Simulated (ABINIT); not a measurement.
Crystal: GePd.

```
CELL_PARAMETERS angstrom
3.17167 0.00000 0.00000
0.00000 3.17167 0.00000
0.00000 0.00000 3.17167
ATOMIC_POSITIONS crystal
Ge 0.00000 0.00000 0.00000
Pd 0.50000 0.50000 0.50000
```

The cell was built by a generator and needn't be a form met in nature.

- Program: ABINIT 10.8.3 (patched build)
- Task: relaxation of cell and atoms
- Functional: PBEsol
- Potentials or basis: unnamed-code PAW PBE default generated set, frozen core
- Cutoff: 419 eV
- k mesh: 6 × 6 × 6
- Occupations: fermi-dirac, width 0.05 eV
- Spin: no spin polarisation

At the start: pressure -6.4 GPa; volume 15.95 Å³/atom.

Question: How do energy, volume and symmetry change on relaxing?

Answer: Over 5 steps the energy falls by 18.0 meV/atom and the volume is 15.10 Å³/atom (-5.3 %); space group Pm-3m (No. 221, to 0.05 Å).

The path:
```tsv
step	energy change (eV)	largest force (eV/Å)	pressure (GPa)	volume (Å³)
1	0.0000	0.0000	-6.38	31.91
2	-0.0207	0.0000	-4.32	31.29
3	-0.0358	0.0000	0.57	30.09
4	-0.0360	0.0000	-0.06	30.22
5	-0.0360	0.0000	0.00	30.21
```

Final structure:
```
Ge Pd
1.0
     3.11445    0.00000    0.00000
     0.00000    3.11445    0.00000
     0.00000    0.00000    3.11445
Ge Pd
1 1
Direct
  0.00000 0.00000 0.00000
  0.50000 0.50000 0.50000
```

Caveat: the PAW data sets were made with another functional, which shifts forces and pressure a little; the atomic spheres overlap.

Time and hardware: the PBEsol cell relaxation behind this (2 atoms in its input) took 97 s on one thread of AMD EPYC 9R45 (Zen 5). Command: `abinit run.abi > log 2>&1`. The host was shared with other jobs, which can slow a run.
